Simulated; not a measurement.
Computed with DFT PBE, scalar-relativistic, plane waves, PAW. All cells share a 420 eV cutoff and Γ-centred k meshes spaced about 0.3 Å⁻¹ or finer (0.25 for metals, 2π included). No spin polarisation.

Temperature and zero-point effects are left out.

Two forms of GaSb3 were relaxed alike.

A.

```yaml
crystal:
  lattice:
    - [2.99855, -5.75294, 0.00000]
    - [2.99855, 5.75294, 0.00000]
    - [0.00000, 0.00000, 3.19300]
  atoms:
    - { symbol: Ga, position: [0.50000, 0.50000, 0.00000] }
    - { symbol: Sb, position: [0.24962, 0.75038, 0.00000] }
    - { symbol: Sb, position: [0.75038, 0.24962, 0.00000] }
    - { symbol: Sb, position: [0.00000, 0.00000, 0.50000] }
```

B.

```yaml
crystal:
  lattice:
    - [6.52854, 0.00000, 0.00000]
    - [-3.26427, 5.65388, 0.00000]
    - [0.00000, 0.00000, 5.68764]
  atoms:
    - { symbol: Ga, position: [0.33333, 0.66667, 0.25000] }
    - { symbol: Ga, position: [0.66667, 0.33333, 0.75000] }
    - { symbol: Sb, position: [0.89507, 0.22185, 0.25000] }
    - { symbol: Sb, position: [0.67322, 0.89507, 0.75000] }
    - { symbol: Sb, position: [0.77815, 0.67322, 0.25000] }
    - { symbol: Sb, position: [0.10493, 0.77815, 0.75000] }
    - { symbol: Sb, position: [0.32678, 0.10493, 0.25000] }
    - { symbol: Sb, position: [0.22185, 0.32678, 0.75000] }
```

Question: Which form is favoured at zero pressure, and by what margin per atom?

Answer: A is lower, by 35 meV/atom. A has space group Cmmm (No. 65), 27.5 Å³/atom and no gap on its mesh; B has Ga and Sb ordered on hcp sites, space group P6_3/m (No. 176), 26.2 Å³/atom and no gap. Counting Sb atoms around Ga (those within 1.25 times the shortest such distance or 1.15 times the sum of covalent radii, 1.27 where that leaves under three; a plus sign parts nearer from farther groups), A has Ga 2+4 and B has Ga 3+6. A holds Sb–Sb chains (shortest 3.00 Å); in B the shortest Sb–Sb distance is 3.27 Å, near bonding range too. The lower one is the more open, so pressure narrows the difference. Even the lower one lies +0.15 eV/atom against the reference forms of the elements (uncorrected), so neither is stable at this level. In A, Ga has 2 Sb at 2.88 Å, 2 Ga at 3.19 Å and 4 Sb at 3.40 Å; around Sb on a site of symmetry m2m lie 1 Ga at 2.88 Å, 2 Sb at 3.00 Å and 4 Sb at 3.19–3.29 Å; around Sb on a site of symmetry mmm lie 6 Sb at 3.19–3.29 Å and 4 Ga at 3.40 Å. In B, Ga has 3 Sb at 2.88 Å, 6 Sb at 3.45 Å and 3 Sb at 3.65 Å; Sb has 1 Ga at 2.88 Å, 8 Sb at 3.27–3.41 Å, 2 Ga at 3.45 Å and 1 Ga at 3.65 Å. Both come from trial cells of a structure search, whose lowest cell (Im-3m, 27.5 Å³/atom) lies 86 meV/atom below the lower of the two.

These runs have no spin–orbit coupling, which can matter for Sb. Cells relaxed within their symmetry can be saddle points. Some candidate types were left out of the draw beforehand, so a known form may be missing.

Run times: 3 of the runs behind this (PBE cell relaxation; inputs of 4 to 8 atoms) needed 26 s to 3.8 min of wall time each, on one thread of Arm Neoverse V2. Launch command: `dft run input.yaml --threads 1 --pin off --max-ram 2560MiB --backend cpu --events-out ev --progress --plain --runs-dir out`. The hosts were shared, and the program was a development build.
